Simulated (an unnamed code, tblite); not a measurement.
NiO2: GFN2-xTB, run from Python

These are simulated results from tblite 0.8.0, not measurements. The cell was built from a prototype and was relaxed with r2SCAN in plane waves (unnamed code). It may be hypothetical. It is a single sheet, repeated along a and b, with vacuum along c. All runs are without spin polarisation, and a magnetic state may lie lower.

The sheet's in-plane cell has a = 2.720 Å, b = 2.720 Å (γ = 120.0°), and its outermost atoms lie 2.19 Å apart along the normal. Around Ni lie 6 O at 1.92 Å; around O lie 3 Ni at 1.92 Å.

tblite solves periodic systems at the zone centre alone, so the script builds a cluster of 4×4×1 conventional cells (48 atoms), which folds in a coarse mesh of k points.

Input script:

```python
import json
from ase import Atoms
from ase.build import make_supercell
from ase.units import Bohr, GPa, Hartree
from tblite.interface import Calculator

atoms = Atoms(['Ni', 'O', 'O'],
              cell=[[2.720453, -0.0, -0.0], [-1.360226, 2.355981, 0.0], [-0.0, 0.0, 28.476439]],
              scaled_positions=[[0.333333, 0.666667, 0.316051], [0.666667, 0.333333, 0.354546], [0.666667, 0.333333, 0.277555]],
              pbc=True)
cluster = make_supercell(atoms, [[4, 0, 0], [0, 4, 0], [0, 0, 1]])
calc = Calculator('GFN2-xTB', cluster.numbers, cluster.positions / Bohr, lattice=cluster.cell[:] / Bohr, periodic=cluster.pbc)
calc.set('temperature', 0.02 / Hartree)
calc.set('max-iter', 150)
res = calc.singlepoint()
levels = res.get('orbital-energies') * Hartree
nv = round(res.get('orbital-occupations').sum() / 2)
cells = len(cluster) // len(atoms)
out = {'energy_per_cell': res.get('energy') * Hartree / cells, 'homo': levels[nv - 1], 'lumo': levels[nv],
       'stress': (-res.get('virial') * Hartree / cluster.get_volume() / GPa).tolist(), 'charges': res.get('charges')[:len(atoms)].tolist(), 'electrons': 2 * nv / cells}
json.dump(out, open('results.json', 'w'))
for key, value in out.items():
    print(key, value)
```

Command: `python run.py`.

What it printed:

```
------------------------------------------------------------
  cycle        total energy    energy error   density error
------------------------------------------------------------
      1     -203.0263475418  -2.0307675E+02   4.6204003E-01
      2     -205.3848108605  -2.3584633E+00   2.6663260E-01
      3     -205.4044642190  -1.9653358E-02   1.7227900E-01
      4     -205.2752601273   1.2920409E-01   3.7224889E-02
      5     -204.8867804785   3.8847965E-01   6.0590593E-02
      6     -205.3875459727  -5.0076549E-01   2.9313397E-02
      7     -205.4031136994  -1.5567727E-02   6.4936480E-03
      8     -205.4071588991  -4.0451997E-03   3.0058960E-03
      9     -205.4075384727  -3.7957363E-04   3.4374418E-03
     10     -205.4077171450  -1.7867224E-04   1.3824256E-03
     11     -205.4077289855  -1.1840565E-05   5.6229412E-04
     12     -205.4077600110  -3.1025461E-05   2.1465187E-04
     13     -205.4077645108  -4.4998175E-06   9.2365194E-05
     14     -205.4077645236  -1.2747961E-08   8.9230436E-05
     15     -205.4077646938  -1.7020974E-07   1.7902664E-05
------------------------------------------------------------

energy_per_cell -349.33937359279054
homo -13.653661858984497
lumo -13.511915192287828
stress [[2.4207336293308797, -0.00022240970911234834, -2.618642289491668e-09], [-0.00022240970911238005, 2.4204824080702285, 1.0939337946289214e-09], [-2.618642284198289e-09, 1.0939338124917997e-09, 0.655604299730433]]
charges [0.8285104021160359, -0.41423751744049997, -0.41426118080120955]
electrons 22.0
```

The cycle table is in hartree for the whole cluster, and the lines after it are in eV (the energy for one cell). The printed stress is in GPa and positive in compression, and the pressure is its mean diagonal, here averaged over the vacuum too.

GFN2-xTB gives a gap of 0.14 eV. On the same cell, plane-wave PBE (unnamed code, 12×12×1 k points and the special points) gives no gap (an overlap of 0.46 eV at the points read) and r2SCAN no gap (an overlap of 0.40 eV at the points read); on shared hosts these took about 19 and 45 core-seconds on the 3-atom cell. xTB was fitted to molecules, so gaps, charges and pressures of solids can be far off, and the gap also depends on the size of the cluster.

xTB was fitted mostly to molecules, and a small cluster samples few k points, so gaps, pressures and kinks along a curve can be far from a solid's.
